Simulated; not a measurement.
**Calculated 87Rb nuclear quadrupole resonance for Rb2Si3SnO9**

Cell: a diffraction structure from the COD, ions relaxed with PBE at fixed cell.

```cif
data_Rb2Si3SnO9
_symmetry_space_group_name_H-M 'P6_3/m'
_symmetry_Int_Tables_number 176
_cell_length_a 6.9430
_cell_length_b 6.9430
_cell_length_c 10.0400
_cell_angle_alpha 90.000
_cell_angle_beta 90.000
_cell_angle_gamma 120.000
loop_
_atom_site_label
_atom_site_type_symbol
_atom_site_symmetry_multiplicity
_atom_site_Wyckoff_symbol
_atom_site_fract_x
_atom_site_fract_y
_atom_site_fract_z
Rb Rb 4 f 0.3333 0.6667 0.0579
Si Si 6 h 0.3828 0.2519 0.2500
Sn Sn 2 b 0.0000 0.0000 0.0000
O13 O 6 h 0.4882 0.0848 0.2500
O19 O 12 i 0.2551 0.2337 0.1131
```

One atom of each set is listed.

Computed with an electronic-structure code: DFT, r2SCAN, plane waves and PAW, scalar-relativistic, 500 eV cutoff, Γ-centred 4×4×3 k-points, Fermi–Dirac smearing 0.02 eV.

87Rb: I = 3/2, Q = 133.5 mb (year-2017 value). Static lattice, zero field.

(1) Predict the zero-field 87Rb lines of each site.

(2) And for ⁸⁵Rb (I = 5/2, Q = 276.0 mb) on Rb?

## Answers

(1) For I = 3/2 there is one line, ν = (|C_Q|/2)(1 + η²/3)^½.

```
site  atoms  V_zz (10²¹ V/m²)  C_Q (MHz)     η  line frequencies (MHz)
  Rb      4              8.16       26.4  0.00                    13.2
```

(2) C_Q scales with Q to 54.5 MHz, with lines at 8.17, 16.3 MHz.

An axis of threefold or higher order runs through Rb, so V_zz lies along it and η is zero.

The largest force is 0.4 eV/Å, so the atoms aren't at the calculated equilibrium and relaxing them would move these values. Without spin–orbit coupling (the program notes it for Rb) the gradients can shift by some per cent, and by up to a factor of two, as the program warns.

The run behind this (30 atoms in its input) took 75 s (wall time) on one thread of Arm Neoverse V2. Launch command: `dft run input.yaml --threads 1 --pin off --max-ram 3072MiB --backend cpu --events-out ev --progress --plain --runs-dir out`. The host was shared with other jobs. The program was a development build.
